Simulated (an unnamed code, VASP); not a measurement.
**Two plane-wave programs on Ni**

INCAR

```
ALGO     = Normal         # electronic algorithm
EDIFF    = 1E-6           # SCF threshold, eV
ENCUT    = 520            # plane-wave cutoff, eV
GGA      = PE             # functional
ISIF     = 2              # what is computed and relaxed
ISMEAR   = 0              # smearing method
LASPH    = T              # aspherical terms in the spheres
LCHARG   = T              # write CHGCAR
LELF     = T              # ELF
LREAL    = F              # projectors in reciprocal space
LVHAR    = T            
LWAVE    = F              # write WAVECAR
NBANDS   = 11             # bands
NELM     = 100            # most SCF steps
PREC     = Accurate       # precision mode
SIGMA    = 0.05           # smearing width, eV
```

The input KPOINTS:

```
k-points
0
Gamma
  20 20 20
```

File POSCAR:

```
Ni
1.0
    0.0000000000      1.7591346716      1.7591346716
    1.7591346716      0.0000000000      1.7591346716
    1.7591346716      1.7591346716      0.0000000000
Ni
1
Direct
    0.0000000000      0.0000000000      0.0000000000
```

Input for the unnamed code:

```yaml
crystal:
  lattice:
    - [0.0, 1.7591346696, 1.7591346696]
    - [1.7591346696, 0.0, 1.7591346696]
    - [1.7591346696, 1.7591346696, 0.0]
  atoms:
    - { symbol: Ni, position: [0.0, 0.0, 0.0] }
basis:
  ecutwfc: 420
  ecutrho_ratio: 4
kpoints:
  mp_grid: { grid: [20, 20, 20] }
hamiltonian:
  xc: pbe
scf:
  occupations: { method: gaussian, width: 0.05 }
output:
  forces: true
  stress: true
  eigenvalues: true
```

Alike in both runs: task single point; functional PBE; k mesh 20 × 20 × 20; occupations gaussian, width 0.05 eV; no spin polarisation.

```csv
,VASP,unnamed code
version,VASP 6.6.1,unnamed code
potentials or method,"VASP PAW PBE potentials, release 64 (Ni)","scalar-relativistic, plane waves, PAW"
plane-wave cutoff (eV),520,420
valence electrons in the cell,10,18
```

```csv
,VASP,unnamed code,unnamed code less VASP
gap on the k mesh at the Fermi level (eV),none,none,-
pressure (GPa),-1.3,-1.3,-0.03
```

A gap of «none» marks a metal or a gap that the smearing closes. The two sets of potentials don't hold the same shells in valence.

Caveats: the run has no spin polarisation. Spin polarisation is off, so any magnetic state and its effect on volume and gap are missing.
